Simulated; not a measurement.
## LuBi2BrO4, a known structure type with other elements, at an estimated volume

```xyz
8
Lattice="3.8497 0.0000 0.0000 0.0000 3.8497 0.0000 0.0000 0.0000 8.9174" Properties=species:S:1:pos:R:3 pbc="T T T"
Br    0.0000    0.0000    4.4587
Lu    0.0000    0.0000    0.0000
O     1.9249    0.0000    7.5620
O     0.0000    1.9249    7.5620
O     1.9249    0.0000    1.3555
O     0.0000    1.9249    1.3555
Bi    1.9249    1.9249    6.4143
Bi    1.9249    1.9249    2.5031
```

Method: PBE, no spin polarisation; PAW, plane waves to 420 eV, 7×7×3 Γ-centred mesh, fermi-dirac occupations (width 0.1 eV), atoms fixed.

**Contacts.** O–Bi at 2.24 Å: least valence density 0.55 e/Å³ and ELF 0.26 there. Lu–O at 2.35 Å: least valence density 0.36 e/Å³ and ELF 0.14 there. Br–Bi at 3.35 Å: least valence density 0.12 e/Å³ and ELF 0.13 there, a closed-shell (ionic or weak) contact. These are pseudo-fields; inside the PAW spheres they differ from the all-electron ones.
**Electronic structure.** The gap is 1.14 eV, indirect (the least direct gap found is 1.52 eV). A semilocal functional usually gives too small a gap.
**Formation energy.** -1.92 eV an atom against the elements' usual phases (free molecules for gases, crystals otherwise, with no correction for O₂ or N₂), so it is bound against them; other compounds may still compete. Relaxing would lower it.
**Forces.** The largest is on Bi8 (and as large on other atoms): 0.49 eV/Å, components (0.00, 0.00, -0.49). It makes 59° with the line to a nearest neighbour, O5 at 2.24 Å.

Origin: a known structure type with other elements, at an estimated volume, so it need not be a known compound. Caveats: no spin-orbit coupling, which can shift this gap by tenths of an eV.

Cost: the run behind this (8 atoms in its input) needed 69 s of wall time on one thread (processor not recorded). The program was a development build.
